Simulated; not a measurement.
All numbers below come from DFT PBE, scalar-relativistic, plane waves, PAW. All cells share a 420 eV cutoff and Γ-centred k meshes spaced about 0.3 Å⁻¹ or finer (0.25 for metals, 2π included). No spin polarisation.

Temperature and zero-point effects are left out.

Two relaxed structures of ZrMo₃C:

1.

```yaml
crystal:
  lattice:
    - [-2.20381, 2.20381, 3.85797]
    - [2.20381, -2.20381, 3.85797]
    - [2.20381, 2.20381, -3.85797]
  atoms:
    - { symbol: Zr, position: [0.01074, 0.01074, 0.00000] }
    - { symbol: Mo, position: [0.27498, 0.77498, 0.50000] }
    - { symbol: Mo, position: [0.77498, 0.27498, 0.50000] }
    - { symbol: Mo, position: [0.56222, 0.56222, 0.00000] }
    - { symbol: C, position: [0.29968, 0.29968, 0.00000] }
```

2.

```yaml
crystal:
  lattice:
    - [3.28298, 0.00000, 0.00000]
    - [0.00000, 3.28298, 0.00000]
    - [0.00000, 0.00000, 7.00930]
  atoms:
    - { symbol: Zr, position: [0.00000, 0.00000, 0.00000] }
    - { symbol: Mo, position: [0.50000, 0.50000, 0.70856] }
    - { symbol: Mo, position: [0.50000, 0.50000, 0.29144] }
    - { symbol: Mo, position: [0.00000, 0.00000, 0.50000] }
    - { symbol: C, position: [0.50000, 0.50000, 0.00000] }
```

Problem. Which would you expect to be lower, and how large is the difference?

Solution. Cell 2 is lower, by 238 meV/atom. Cell 1 has space group I4mm (No. 107), 15.0 Å³/atom and no gap on its mesh; cell 2 has space group P4/mmm (No. 123), 15.1 Å³/atom and no gap. In cell 1, Zr is surrounded by 1 C at 2.23 Å, 12 Mo at 2.86–3.14 Å and 1 Mo at 3.46 Å; Mo on a site of symmetry 2mm is surrounded by 2 C at 2.21 Å, 2 Mo at 2.75 Å, 4 Zr at 2.86–3.00 Å and 6 Mo at 3.12–3.13 Å; around C lie 1 Mo at 2.03 Å, 4 Mo at 2.21 Å and 1 Zr at 2.23 Å; 1 more site not described. In cell 2, Zr has 4 C at 2.32 Å, 8 Mo at 3.09 Å, 4 Zr at 3.28 Å and 2 Mo at 3.50 Å; Mo on a site of symmetry 4mm has 1 C at 2.04 Å, 4 Mo at 2.74 Å, 1 Mo at 2.92 Å, 4 Zr at 3.09 Å and 4 Mo at 3.28 Å; around C lie 2 Mo at 2.04 Å and 4 Zr at 2.32 Å; 1 more site not described. Both come from trial cells of a structure search, whose lowest cell (P4/nmm, 14.9 Å³/atom) lies 37 meV/atom below the lower of the two.

Trial moments fell under 0.15 μB along the way in I4mm and P4/mmm; another start might hold them. Cells relaxed within their symmetry can be saddle points. Some structure types and database cells were kept out of the candidates from the start, so a known form may be missing.

Wall-clock times, where recorded: PBE single point (2 runs, 5 atoms), 35 to 68 s each; PBE cell relaxation (3 runs, 5 to 10 atoms), 2 to 8 min each. They ran on one thread of Intel Xeon at 2.5 GHz (Skylake/Cascade Lake). Launch command: `dft run input.yaml --threads 1 --pin off --max-ram 2560MiB --backend cpu --events-out ev --progress --plain --runs-dir out`. This isn't a like-for-like benchmark. The hosts were shared, so the times are rough. The program was a development build.
